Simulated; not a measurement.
# Charge transition levels of Sb started on a Ge site in diamond Ge

Supercell of 128 atoms (a = 16.053 Å, b = 16.053 Å, c = 16.053 Å, α = 60.00°, β = 60.00°, γ = 60.00°), the single k point (¼, ¼, ¼) without its symmetry partners, the program with PAW and plane waves, without spin–orbit coupling. Each charge state was relaxed with PBEsol; where several starts ran, each row takes the lowest. The valence top and gap of the host come from its small cell on a dense mesh, with the band extrema sought between the mesh points, lined up by the mean potential. Energies hold the monopole and alignment terms (assumed dielectric constant 16.0) and put the Fermi level at the host's valence top.

PBEsol (host gap 0.00 eV):

```
charge  energy less that of q = +2 (eV)  moment (μB)  nearest atoms to the placed atom or the middle of the vacant sites (Å)
   +2*                            0.000          0.0                                      Ge 2.62, Ge 2.63, Ge 2.63, Ge 2.63
    0*                           -0.302          0.0                                      Ge 2.63, Ge 2.63, Ge 2.63, Ge 2.64
```

(1) Where do the PBEsol transition levels lie? A level (q/q′) is [E(q′) − E(q)]/(q − q′).

* the charge sits partly or wholly in a band of the host, so this cell can't place a level with this state, and a match or miss with it says little.

A level within a few tenths of an eV of an edge may be shallow, or near the edge only because that functional's gap is too small. A cell of this size at one k point can't place a shallow carrier.

PBEsol closes or nearly closes the host's gap, so its charge states and levels have no sound basis.

By PBEsol the host's top filled band at this k point lies 0.08 eV below the valence top and its lowest empty band 0.12 eV above the conduction edge. A charge in those bands shifts the levels by as much, and the point-charge term doesn't apply to it.

A level outside the gap means that one of its two charge states isn't stable for a Fermi level in the gap, in this cell.

Answers

(1) Among the charges computed, from the valence top: (+2/0) at -0.15 eV (with a starred state), below the gap, across charges that are missing here (it is a level only if those are never the lowest).

The listed Sb–Ge distances, 2.62 to 2.64 Å, are typical of single covalent bonds and barely change between the two charge states. This suggests that the added electrons enter extended host states rather than an Sb–Ge bonding or antibonding orbital. Substitutional Sb has one valence electron more than the Ge it replaces, and in real germanium this electron is bound only weakly, making Sb a shallow single donor.

The computed (+2/0) position below the valence top doesn't reproduce that picture. The donor transition connects the neutral and singly positive states, and the latter is absent here. The value is therefore neither a donor level nor evidence for a deep double donor or negative-U behaviour. Both computed states contain an odd number of electrons, so their zero moments can't denote closed shells; they probably reflect fractional occupation shared equally between the spin channels. A calculation of the singly positive state in a host with an open gap would be needed to test the expected donor behaviour.

Wall times: PBEsol single point (4 runs, 2 to 128 atoms), 1.9 to 71 s each on 7 to 8 threads, plus one NVIDIA GB300 GPU for 3 of the runs; PBEsol relaxation (2 runs, 128 atoms), 16 to 19 s each on one NVIDIA GB200 GPU, with 8 threads. They ran on 7 to 8 threads of Arm Neoverse V2, plus one NVIDIA GB200 or GB300 GPU for 5 of the runs. Launch command of the longest: `dft run in.yaml --threads 8 --pin off --max-ram 118750MiB --runs-dir r --events-out ev --progress --plain --backend cuda --devices 0,`. The times give a sense of scale, and aren't a controlled comparison. The machines were shared with other jobs. The program was a development build.
